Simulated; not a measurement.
Theory: DFT PBE, scalar-relativistic, plane waves, PAW. All cells share a 420 eV cutoff and Γ-centred k meshes spaced at most about 0.3 Å⁻¹ (about 0.25 or finer for metals, 2π included). No spin polarisation.

Temperature and zero-point effects are left out.

Question: Which of these relaxed structures of ZrCdF4 is the lowest in energy?
1.

```xyz
6
Lattice="0.0000 4.1072 4.1072 4.1072 0.0000 4.1072 4.1072 4.1072 0.0000" Properties=species:S:1:pos:R:3 pbc="T T T"
Zr    0.0000    0.0000    0.0000
Cd    6.1608    6.1608    6.1608
F     4.9875    3.2269    3.2269
F     3.2269    4.9875    3.2269
F     3.2269    3.2269    4.9875
F     4.9875    4.9875    4.9875
```

2.

```xyz
6
Lattice="0.0000 3.3206 3.3206 3.3206 0.0000 3.3206 3.3206 3.3206 0.0000" Properties=species:S:1:pos:R:3 pbc="T T T"
Zr    0.0000    0.0000    0.0000
Cd    1.6603    1.6603    1.6603
F     4.1553    4.1553    4.1553
F     2.4859    4.1553    2.4859
F     2.4859    2.4859    4.1553
F     4.1553    2.4859    2.4859
```

3.

```xyz
6
Lattice="3.9990 0.0000 0.0000 0.0000 3.9990 0.0000 0.0000 0.0000 7.2822" Properties=species:S:1:pos:R:3 pbc="T T T"
Zr    1.9995    1.9995    3.6411
Cd    0.0000    0.0000    0.0000
F     0.0000    0.0000    4.8403
F     1.9995    0.0000    0.0000
F     0.0000    1.9995    0.0000
F     0.0000    0.0000    2.4420
```

Answer: 3. The next of these, cell 2, lies 44 meV/atom higher. Forms: cell 3 P4/mmm; cell 2 F-43m; cell 1 F-43m. Counting F atoms around Cd and Zr (those within 1.25 times the shortest such distance or 1.15 times the sum of covalent radii; a plus sign parts nearer from farther groups; the shortest distance is added where it is long for a bond): cell 3 has Zr 8 from 3.1 Å, Cd 4+2; cell 2 has Zr 12 from 2.8 Å, Cd 12 from 2.8 Å; cell 1 has Zr 12 from 3.5 Å, Cd 4. All come from invented guesses.

Cells relaxed within their symmetry can be saddle points. Some candidate types were left out of the draw beforehand, so a known form may be missing.
